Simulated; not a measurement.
input.yaml

```yaml
crystal:
  lattice:
    - [-1.8460918887, 1.8460918887, 1.8460918887]
    - [1.8460918887, -1.8460918887, 1.8460918887]
    - [1.8460918887, 1.8460918887, -1.8460918887]
  atoms:
    - { symbol: Sc, position: [0.0, 0.0, 0.0], spin: 0.299 }
hamiltonian:
  xc: r2scan
  pseudopotentials:
    kind: paw
    paw:
      Sc: "pseudopotentials/Sc.paw"
basis:
  ecutwfc: 500
  fft_grid_basis: typed
kpoints:
  mp_grid: { grid: [20, 20, 20], shift: [0, 0, 0] }
magnetization:
  spin_polarized: true
scf:
  occupations: { method: fermi_dirac, width: 0.05 }
output:
  stress: true
  write_density: true
  write_potential: true
  elf: true
  volumetric_format: npy
```

Output

```
Engine: dft, aarch64-unknown-linux-gnu
Pseudopotentials: kind: paw
Pseudopotential: Sc, paw, valence charge 11, recommended cutoff 500 eV (meta_gga) 
Functional definition: r2SCAN
  parameter k0 = 0.174
  parameter k1 = 0.065
  parameter a1 = 4.9479
  exchange = r2scan_x(k0 = k0, k1 = k1, a1 = a1)
  correlation = r2scan_c
Crystal: 1 atoms, lattice volume = 25.166 Å³
Basis set: ecut = 500 eV, 627 PW (Γ), exchange–correlation on 96×96×96 points (64 copies of the dense FFT grid, shifted against one another)
Bands: 10, of which v1, the nominal top of the filled ones, is band 6 counted from 1 (5 counted from 0)
Symmetry: 48 space group operations
Space group: Im-3m (ITA 229), of the structure as read, at distance tolerance 2.9e-5 Å
Magnetic group: BNS 229.140 (UNI 1642), of the structure as read, at distance tolerance 2.9e-5 Å
k-points: 256 of 8000
Non-local potential: Sc, projectors of the file, l = 0: 3, l = 1: 2, l = 2: 3, l = 3: 1
PAW form: soft (Blöchl's): semilocal exchange-correlation on the pseudo side does not see the compensation charge
PAW frozen core: Sc, regenerated for the run's functional (the file was generated under x = pbe(κ = 0.804, μ = 0.2195149727645171), c = pbe(β = 0.06672455060314922))
PAW one-centre angular grid: Sc, 590 points (default); XC on 160 Gauss nodes
Initial density: superposition of atomic densities (chi_scale 0.1, normalization cell)
Starting moments: Σ|m| = 0.299 μB on 1 of 1 site
Initial wavefunctions: pseudopotential atomic-orbital guess
Functional: x = r2scan, c = r2scan; τ floored in thin density (d = 2e-4 eV/Å³)
SCF iter   1: F=—  HF=-2140.569425 eV  |F-HF|=—  |Δ(HF+E_count)|=         —  Δρ=2.23e-2 (↑2.23e-2 ↓1.16e-2)  dr2=3.74e-1  dr2_τ=1.23e-3  dr2_m=8.37e-3  M=0.261 μB ∫|m|=0.261 μB  β_m=1.00  ethr=3.10e-3  ⟨swp⟩=4.3  Hψ=26913  notcnv=0
Mixer restart at iter 1: flushing history
SCF iter   2: F=—  HF=-2140.519035 eV  |F-HF|=—  |Δ(HF+E_count)|=   5.04e-2  Δρ=8.63e-3 (↑8.63e-3 ↓8.25e-3)  dr2=8.91e-2  dr2_τ=4.76e-4  dr2_m=4.10e-4  M=0.320 μB ∫|m|=0.320 μB  β_m=0.54  ethr=3.10e-3  ⟨swp⟩=2.0  Hψ=11257  notcnv=0  defer=49  κ⁻¹=1.0e0(r=1)
SCF iter   3: F=—  HF=-2140.491472 eV  |F-HF|=—  |Δ(HF+E_count)|=         —  Δρ=4.43e-3 (↑4.43e-3 ↓3.44e-3)  dr2=7.00e-3  dr2_τ=2.05e-4  dr2_m=8.11e-4  M=0.337 μB ∫|m|=0.337 μB  β_m=1.00  ethr=8.10e-4  ⟨swp⟩=3.0  Hψ=9855  notcnv=0  defer=49
Mixer restart at iter 3: flushing history
SCF iter   4: F=—  HF=-2140.498538 eV  |F-HF|=—  |Δ(HF+E_count)|=   7.07e-3  Δρ=2.56e-3 (↑2.56e-3 ↓2.40e-3)  dr2=3.29e-3  dr2_τ=8.43e-5  dr2_m=7.59e-5  M=0.357 μB ∫|m|=0.357 μB  β_m=1.00  ethr=6.37e-5  ⟨swp⟩=2.0  Hψ=6879  notcnv=0  defer=49  κ⁻¹=1.0e0(r=1)
SCF iter   5: F=—  HF=-2140.504804 eV  |F-HF|=—  |Δ(HF+E_count)|=   6.27e-3  Δρ=8.17e-4 (↑8.17e-4 ↓7.40e-4)  dr2=2.21e-4  dr2_τ=7.38e-6  dr2_m=3.88e-5  M=0.405 μB ∫|m|=0.405 μB  β_m=1.00  ethr=2.99e-5  ⟨swp⟩=2.8  Hψ=9511  notcnv=0  defer=49  κ⁻¹=8.4e-2(r=2)
SCF iter   6: F=—  HF=-2140.505891 eV  |F-HF|=—  |Δ(HF+E_count)|=   1.09e-3  Δρ=5.05e-4 (↑5.05e-4 ↓5.04e-4)  dr2=3.35e-5  dr2_τ=2.86e-6  dr2_m=4.36e-5  M=0.437 μB ∫|m|=0.437 μB  β_m=1.00  ethr=2.01e-6  ⟨swp⟩=2.9  Hψ=8154  notcnv=0  defer=49  κ⁻¹=1.4e-3(r=3)
SCF iter   7: F=—  HF=-2140.506218 eV  |F-HF|=—  |Δ(HF+E_count)|=   3.27e-4  Δρ=2.95e-4 (↑2.95e-4 ↓2.64e-4)  dr2=4.15e-6  dr2_τ=8.62e-7  dr2_m=1.72e-5  M=0.483 μB ∫|m|=0.483 μB  β_m=1.00  ethr=3.04e-7  ⟨swp⟩=2.1  Hψ=7778  notcnv=0  defer=49  κ⁻¹=4.6e-4(r=4)
SCF iter   8: F=—  HF=-2140.506272 eV  |F-HF|=—  |Δ(HF+E_count)|=   5.43e-5  Δρ=1.27e-4 (↑1.27e-4 ↓1.01e-4)  dr2=1.49e-6  dr2_τ=1.15e-7  dr2_m=2.18e-6  M=0.511 μB ∫|m|=0.511 μB  β_m=1.00  ethr=3.78e-8  ⟨swp⟩=2.0  Hψ=8196  notcnv=0  defer=49  κ⁻¹=1.6e-4(r=5)
SCF iter   9: F=—  HF=-2140.506261 eV  |F-HF|=—  |Δ(HF+E_count)|=   1.11e-5  Δρ=5.02e-5 (↑5.02e-5 ↓4.18e-5)  dr2=1.40e-7  dr2_τ=2.57e-8  dr2_m=3.90e-7  M=0.516 μB ∫|m|=0.516 μB  β_m=1.00  ethr=1.35e-8  ⟨swp⟩=2.0  Hψ=8079  notcnv=0  defer=49  κ⁻¹=3.7e-5(r=6)
SCF iter  10: F=—  HF=-2140.506258 eV  |F-HF|=—  |Δ(HF+E_count)|=   2.98e-6  Δρ=1.50e-5 (↑1.50e-5 ↓1.49e-5)  dr2=3.65e-8  dr2_τ=3.20e-9  dr2_m=1.84e-8  M=0.521 μB ∫|m|=0.521 μB  β_m=1.00  ethr=1.28e-9  ⟨swp⟩=2.0  Hψ=8190  notcnv=0  defer=49  κ⁻¹=1.7e-5(r=7)
SCF iter  11: F=—  HF=-2140.506258 eV  |F-HF|=—  |Δ(HF+E_count)|=   1.98e-7  Δρ=1.37e-5 (↑1.26e-5 ↓1.37e-5)  dr2=1.59e-8  dr2_τ=2.25e-9  dr2_m=2.75e-8  M=0.521 μB ∫|m|=0.521 μB  β_m=1.00  ethr=3.32e-10  ⟨swp⟩=2.0  Hψ=8090  notcnv=0  defer=49  κ⁻¹=7.6e-7(r=8)
SCF iter  12: F=—  HF=-2140.506259 eV  |F-HF|=—  |Δ(HF+E_count)|=   5.75e-7  Δρ=5.46e-6 (↑4.99e-6 ↓5.46e-6)  dr2=5.87e-10  dr2_τ=2.93e-10  dr2_m=6.14e-9  M=0.519 μB ∫|m|=0.519 μB  β_m=1.00  ethr=1.45e-10  ⟨swp⟩=2.0  Hψ=8192  notcnv=0  defer=49  κ⁻¹=6.0e-8(r=8)
SCF iter  13: F=—  HF=-2140.506259 eV  |F-HF|=—  |Δ(HF+E_count)|=   4.14e-8  Δρ=6.97e-7 (↑6.32e-7 ↓6.97e-7)  dr2=2.58e-11  dr2_τ=6.16e-12  dr2_m=7.59e-11  M=0.519 μB ∫|m|=0.519 μB  β_m=1.00  ethr=5.33e-12  ⟨swp⟩=2.2  Hψ=8294  notcnv=0  defer=49  κ⁻¹=1.4e-7(r=8)
SCF iter  14: F=-2140.506259 eV  HF=-2140.506259 eV  |F-HF|=1.09e-9  |Δ(HF+E_count)|=  8.80e-10  Δρ=4.12e-7 (↑3.26e-7 ↓4.12e-7)  dr2=1.68e-11  dr2_τ=1.94e-12  dr2_m=2.10e-11  M=0.518 μB ∫|m|=0.518 μB  ethr=1.00e-12  ⟨swp⟩=3.4  Hψ=21227  notcnv=0
SCF 1 converged in 14 iterations: F = -2140.506259 eV  dr2 = 1.68e-11
this state was not tested for a lower state beside it, because the mixer in use, unlike msr1, does not test its closes by its own steps (another_mixer; see scf.mixing.algorithm and scf.lower_state_search)
SCF converged after 14 iterations
Magnetization: 0.5184 μB (5.7592 up, 5.2408 down)
Absolute magnetization: 0.5184 μB (∫|ρ↑−ρ↓|, with the PAW one-centre terms)
Spin contamination: 0.0006 ħ² per cell (⟨S²⟩ above its minimum at these occupations)
Per-site moments (μB) at R_I (Å): [(0.2993688327644185, 1.3189790405010404)]
Free energy (F): -2140.506259 eV
Harris-Foulkes:  -2140.506259 eV  (|F-HF|=1.09e-9)
Internal energy: -2140.491105 eV  (E = F + TS)
E sigma→0 (E₀):  -2140.498682 eV
Entropy (-TS):   -0.015154 eV (-15.154 meV/atom)
Fermi energy:    9.159458 eV
--- Per-component energies (eV) ---
  E_band       = -183.583221
  E_kinetic    = 259.606666
  E_local      = -846.356690  (includes V_loc(G=0)·N_el)
  E_nonlocal   = 81.585188
  E_hartree    = 287.222607
  E_xc         = -99.816258
  E_vxc        = -141.018172  (∫ρ·V_xc dr)
  E_paw        = -963.809321  (= ΣΔE_a)
  E_vpaw       = -121.123208  (= ΣTr[D̂ρ^β])
  E_aug_tail   = 0.000005  (compensation charges beyond the density's cutoff)
  E_vtau       = 9.277867  (kinetic-family band-sum trace: ∫τ·v_τ [+ j·A + Jᵃ·Aᵃ] dr)
  E_ewald      = -858.684810
  E_core_change = -0.238492  (= ΣΔE_core)
  E_smearing   = -0.015154  (= −TS)
  E_closure    = 0.000000  (closes the sum)
  Σ components = -2140.506259   (vs F -2140.506259, Δ=0.00e0)
--- Stress (GPa, compression-positive) ---
       -0.008347      -0.000000       0.000000
        0.000000      -0.008347      -0.000000
       -0.000000       0.000000      -0.008347
  P = ⅓ Tr σ = -0.0083 GPa (-0.083 kbar)
--- Band table (eV; the first three rows and the last of 512) ---
  k-point 0 ↑: bands = ["-42.7793", "-20.1952", "-20.1952", "-20.1952", "3.3172", "10.6571", "10.6571", "10.6571", "12.0478", "12.0478"]
  k-point 1 ↑: bands = ["-42.7778", "-20.2049", "-20.1982", "-20.1953", "3.3862", "10.6210", "10.6427", "10.7066", "12.0043", "12.0490"]
  k-point 2 ↑: bands = ["-42.7736", "-20.2328", "-20.2069", "-20.1954", "3.5907", "10.5181", "10.5846", "10.8533", "11.9017", "12.0543"]
  k-point 255 ↓: bands = ["-42.4303", "-20.2023", "-20.2023", "-20.2023", "8.0879", "8.0879", "13.3567", "13.3567", "13.3567", "15.8732"]
```

Cost: a run of the r2SCAN equation of state behind this needed 12 s (wall time) on 2 threads of Arm Neoverse V1, with a peak memory of 0.38 GiB. Command: `dft run input.yaml --threads 2 --pin off --max-ram 6144MiB --backend cpu --events-out ev --progress --plain --runs-dir out`. The host was shared, and the program was a development build.
